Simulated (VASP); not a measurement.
Runs of VASP 6.6.1 on TcO2. It takes space group Fm-3m (No. 225, cubic). The conventional cell has a = 4.901 Å, b = 4.901 Å, c = 4.901 Å, α = 90.00°, β = 90.00°, γ = 90.00°. Tc (site symmetry m-3m) is surrounded by 8 O at 2.12 Å. Around O (site symmetry -43m) lie 4 Tc at 2.12 Å. The cell comes from a database or a generator and needn't be the stable form of this composition.

```csv
spin,U,further INCAR settings,gap on the mesh (eV),pressure (GPa),moment (μB)
off,Tc d U = 8 eV,ALGO = Fast; EDIFF = 1e-06,none,-5.2,-
"collinear, random start",Tc d U = 7 eV,ALGO = Fast; EDIFF = 1e-06,none,-7.9,1.00
"collinear, zero start",Tc d U = 7 eV,ALGO = Normal; EDIFF = 1e-06,none,-8.0,0.00
"collinear, zero start",Tc d U = 8 eV,ALGO = Fast; EDIFF = 1e-07,none,-5.2,0.00
"collinear, random start",Tc d U = 8 eV,ALGO = Normal; EDIFF = 1e-06,none,(a),1.00
```

Alike in all rows: task single point; level PBEsol+U; potentials or basis VASP PAW PBE potentials, release 64 (Tc_pv, O); cell as given; k mesh 7 × 7 × 7; cutoff (eV) 520; smearing gaussian 0.05 eV.

**Question.** Estimate the missing entries.

**Answer.** (a) -6.2.

Caveats: the PAW data sets were made with another functional, which shifts forces and pressure a little; an odd number of electrons without spin polarisation forces a metal (some runs); a magnetic or distorted state may lie lower (some runs); U without spin polarisation on a metal has little footing (some runs).

A k mesh can miss the band edges, and the runs leave out spin-orbit coupling on Tc.

A gap of «none» marks a metal or a gap under the smearing width.

Not every run made on this cell is shown here.

Run times: 5 timed runs behind this (PBEsol+U single point; inputs of 3 atoms) needed 18 to 50 s of wall time each (median 32 s), on one MPI rank of Intel Xeon Platinum 8259CL (Skylake/Cascade Lake). Launch command: `mpirun -np 1 vasp_std > vasp.out`. The hosts were shared with other jobs.
